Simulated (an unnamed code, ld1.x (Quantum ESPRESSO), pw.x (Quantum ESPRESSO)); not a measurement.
H (Z = 1): does the ultrasoft potential hold in the solid?

- Element: H
- Generator: ld1.x (Quantum ESPRESSO) 7.5
- Type: ultrasoft
- Functional: PBE
- Relativity: scalar-relativistic
- Frozen core: none
- Valence charge: 1
- Reference configuration: 1s1
- Partial waves: 1s (bound): rcut 1.45, rcutus 1.50 bohr; 1s channel at 0.05 Ry: rcut 1.45, rcutus 1.50 bohr; 2p channel at -0.15 Ry: rcut 1.25, rcutus 1.30 bohr; 2p channel at 0.7 Ry: rcut 1.25, rcutus 1.30 bohr
- Local potential: all-electron potential smoothed inside 1.30 bohr (lloc = -2)
- Core correction: none
- Augmentation charge: PSQ, inside the norm-conserving radii

Crystal test: fcc H in pw.x 7.5, no spin, 18³ k-points, Fermi–Dirac smearing 0.01 Ry, cutoffs 40/320 Ry. The lattice is a test structure that the element need not adopt, and mesh and smearing are coarse.

pw.x input:

```
&control
  calculation='scf', prefix='x', pseudo_dir='./', outdir='./tmp', tstress=.true., disk_io='low'
/
&system
  ibrav=0, nat=1, ntyp=1, ecutwfc=40, ecutrho=320, nbnd=7,
  occupations='smearing', smearing='fd', degauss=0.01
/
&electrons
  conv_thr=1e-09, mixing_beta=0.4, electron_maxstep=70
/
ATOMIC_SPECIES
H 1.0 H.UPF
CELL_PARAMETERS angstrom
  0.00000000 1.14152561 1.14152561
  1.14152561 0.00000000 1.14152561
  1.14152561 1.14152561 0.00000000
ATOMIC_POSITIONS crystal
H 0.0000 0.0000 0.0000
K_POINTS automatic
18 18 18 0 0 0
```

```bash
pw.x < H.scf.in > H.scf.out
```

Task: How does the run end?

Result: It converges; the pressure is 0.64 GPa against -0.20 GPa from all-electron LAPW.  The log shows:

```
Message from routine setup:
     using ibrav=0 with symmetry is DISCOURAGED, use correct ibrav instead
     lattice parameter (alat)  =       3.0507  a.u.
     unit-cell volume          =      20.0763 (a.u.)^3
     number of electrons       =         1.00
     number of Kohn-Sham states=            7
     kinetic-energy cutoff     =      40.0000  Ry
     charge density cutoff     =     320.0000  Ry
     scf convergence threshold =      1.0E-09
     Exchange-correlation= PBE
     number of k points=   195  Fermi-Dirac smearing, width (Ry)=  0.0100
     iteration #  1     ecut=    40.00 Ry     beta= 0.40
     total energy              =      -1.07467516 Ry
     estimated scf accuracy    <       0.00001595 Ry
     iteration #  2     ecut=    40.00 Ry     beta= 0.40
     total energy              =      -1.07469290 Ry
     estimated scf accuracy    <       0.00000584 Ry
     iteration #  3     ecut=    40.00 Ry     beta= 0.40
     total energy              =      -1.07469359 Ry
     estimated scf accuracy    <          6.8E-09 Ry
     iteration #  4     ecut=    40.00 Ry     beta= 0.40
     the Fermi energy is     3.8122 ev
!    total energy              =      -1.07469359 Ry
     estimated scf accuracy    <          8.4E-11 Ry
     smearing contrib. (-TS)   =      -0.00045550 Ry
     The total energy is F=E-TS. E is the sum of the following terms:
     one-electron contribution =       0.63659212 Ry
     hartree contribution      =       0.01856566 Ry
     xc contribution           =      -0.66669324 Ry
     ewald contribution        =      -1.06270263 Ry
     convergence has been achieved in   4 iterations
          total   stress  (Ry/bohr**3)                   (kbar)     P=        6.40
```

Time and hardware: one of the runs behind this needed 0.38 s of wall time on one thread of Arm Neoverse V1. The host was shared, so the time is rough.
